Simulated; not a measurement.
# NbInO4: one run, from forces to fields

Aim: for NbInO4, a structure type of another compound, with these elements put in, find whether it is a metal or has a gap, how the charge is shared and how far the cell is from equilibrium. The atoms and the cell stay fixed.

All numbers below are computed with an electronic-structure code (DFT, r2SCAN, no spin polarisation, plane waves, PAW).

## Step 1: The structure

It takes space group P2/c (No. 13, monoclinic). The conventional cell has a = 4.799 Å, b = 5.738 Å, c = 5.124 Å, α = 90.00°, β = 91.43°, γ = 90.00°. Around O (site symmetry 1) lie 1 Nb at 1.88 Å and 2 In at 2.13 to 2.21 Å. O (site symmetry 1) is surrounded by 2 Nb at 1.97 to 2.11 Å and 1 In at 2.10 Å. Nb (site symmetry 2) is surrounded by 6 O at 1.88 to 2.11 Å. In (site symmetry 2) is surrounded by 6 O at 2.10 to 2.21 Å.

Its coordinates follow in the input file.

Its first density is an earlier solution for the same cell, read from a checkpoint.

## Step 2: The run

File input.yaml:

```yaml
crystal:
  lattice:
    - [4.798839, 0.0, 0.0]
    - [0.0, 5.737574, 0.0]
    - [-0.127426, 0.0, 5.122023]
  atoms:
    - { symbol: O, position: [0.23977, 0.11908, 0.59863] }
    - { symbol: O, position: [0.76023, 0.11908, 0.90137] }
    - { symbol: O, position: [0.76023, 0.88092, 0.40137] }
    - { symbol: O, position: [0.23977, 0.88092, 0.09863] }
    - { symbol: O, position: [0.28482, 0.39701, 0.06319] }
    - { symbol: O, position: [0.71518, 0.39701, 0.43681] }
    - { symbol: O, position: [0.71518, 0.60299, 0.93681] }
    - { symbol: O, position: [0.28482, 0.60299, 0.56319] }
    - { symbol: Nb, position: [0.5, 0.67397, 0.25] }
    - { symbol: Nb, position: [0.5, 0.32603, 0.75] }
    - { symbol: In, position: [0.0, 0.17845, 0.25] }
    - { symbol: In, position: [0.0, 0.82155, 0.75] }
  symmetry: { tolerance: 0.0003 }
kpoints:
  mp_grid: { grid: [5, 5, 5], shift: [0, 0, 0] }
  band_path:
    path:
      - [0.0, 0.0, 0.0]
      - [0.0, 0.5, 0.0]
      - [0.0, 0.5, 0.5]
      - [0.0, 0.0, 0.5]
      - [0.0, 0.0, 0.0]
      - [-0.5, 0.0, 0.5]
      - [-0.5, 0.5, 0.5]
      - [0.0, 0.5, 0.0]
      - [-0.5, 0.5, 0.0]
      - [-0.5, 0.0, 0.0]
      - [0.0, 0.0, 0.0]
    npoints: 6
magnetization:
  spin_polarized: false
scf:
  occupations: { method: fermi_dirac }
  lower_state_search: "off"
  max_iter: 200
hamiltonian:
  pseudopotentials: { kind: paw }
  xc: r2scan
basis:
  ecutwfc: 500
  fft_grid_basis: typed
output:
  forces: true
  stress: true
  eigenvalues: true
  bader: true
  populations: true
  elf: true
  write_potential: true
  volumetric_format: npy
  dos:
    e_range: [-12, 8]
    de: 0.05
    projected: { site_lists: { In: [In], Nb: [Nb], O: [O] } }
checkpoint:
  read: saved_state
```

What does the calculation give? Wanted: largest force; pressure; gap; least direct gap; Bader charges.

As calculated:

| quantity | value |
| --- | --- |
| largest force | 0.258 eV/Å on Nb |
| pressure | 6.6 GPa |
| formation energy (elements from separate runs) | -2.50 eV/atom |
| gap (mesh and path) | 3.94 eV, indirect |
| least direct gap | 4.07 eV |
| Bader charges | O -1.26 to -1.22, Nb +2.89, In +2.06 e |

In words: It is gapped: 3.94 eV, with the least direct gap at 4.07 eV; within 0.7 eV of the edges the states project mainly on O p (95 %) below and Nb d (69 %) and O p (16 %) above. Gaps from semilocal functionals tend to lie below the measured ones. Set against separate runs on the elements (O2 molecule, Nb bcc, In body-centred tetragonal), it forms at -2.50 eV per atom, so it holds against falling apart into elements. The atoms are not at rest: the largest force, 0.26 eV/Å, acts on Nb. At 6.6 GPa the cell is compressed and would expand, and unequal principal stresses would change its shape.

Time and hardware: the run behind this (12 atoms in its input) needed 4.6 min on one thread (processor not recorded). The program was a development build.
